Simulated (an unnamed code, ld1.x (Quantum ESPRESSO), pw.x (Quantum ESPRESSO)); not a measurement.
Equation-of-state test of one TM potential (Br)

ld1.x (Quantum ESPRESSO) 7.5 input, shortened:

```
&input
   title='Br', zed=35., rel=1, dft='PBE', iswitch=3,
   config='[Ar] 3d10 4s2 4p5 4d-2'
 /
 &inputp
   pseudotype=2, tm=.true., lloc=-1, rcloc=1.20,
   nlcc=.true., new_core_ps=.true.
 /
3
4S  1  0   2.00   0.00  1.40  1.40  0.0
4P  2  1   5.00   0.00  1.80  1.80  0.0
4D  3  2  -2.00   0.40  1.70  1.70  0.0
 &test
   configts(1)='4s2 4p5'
 /
```

Atomic tests: cutoffs needed: 30 Ry and 60 Ry (the cutoffs (Ry, on a coarse ladder) from which the occupation-weighted sum of valence levels, in a spherical-Bessel basis at the reference potential, stays within 10 and 1 mRy of its value at 400 Ry); ghost test: ghost state, extra bound levels that the all-electron valence spectrum of the same l lacks: s at -14.6 eV; a true bound ghost makes a file unfit for plane-wave use (spherical-Bessel basis up to 400 Ry, 20 bohr box); largest excitation error: +188 meV (all-electron minus pseudo) for 4s2 4p2, out of 7 test configurations.

Crystal test: bcc Br in pw.x 7.5, no spin, 12³ k-points, Fermi–Dirac smearing 0.01 Ry, cutoffs 75/300 Ry. The reference is all-electron LAPW (unnamed code) with the same functional, mesh and smearing; V0 and B0 come from Birch–Murnaghan fits to the pressures at five volumes. Errors are pseudo minus all-electron; Δ is the rms difference of the E(V) curves that follow from these fits, minima aligned, over ±6 % about the mean V0. Mesh and smearing are coarse, so the numbers serve the comparison and aren't converged zero-temperature values; the lattice is a test structure that the element need not adopt.

| V (Å³/atom) | P all-electron (GPa) | P pseudo (GPa) |
| --- | --- | --- |
| 25.944 | 1.33 | -3.79 |
| 26.626 | 0.53 | -4.31 |
| 27.309 | -0.15 | -4.73 |
| 27.992 | -0.72 | -5.06 |
| 28.674 | -1.20 | -5.32 |

All-electron: a0 = 3.787 Å (V0 = 27.15 Å³/atom), B0 = 25.7 GPa.

Pseudopotential: mean pressure error (GPa): -4.60. The pressure does not cross zero within the volumes sampled, so no fit is given. This is a poor potential for the solid. Note: ghost state, extra bound levels that the all-electron valence spectrum of the same l lacks: s at -14.6 eV. A true bound ghost makes a file unfit for plane-wave use.

Q: At the middle volume, how do free energy and pressure move when the wave cutoff is lowered (ecutrho kept at four times it)?

A:

```json
{"cutoff (Ry)": "34", "shift of F (meV/atom)": "+1298.4", "shift of P (GPa)": "+3.78"}
{"cutoff (Ry)": "60", "shift of F (meV/atom)": "+142.7", "shift of P (GPa)": "-4.61"}
```

The run at the middle volume (72 k-points, 33 iterations) took about 35 s on one core of a shared host (Intel(R) Xeon(R) 6975P-C, 192 threads, 378 GiB, load 93).
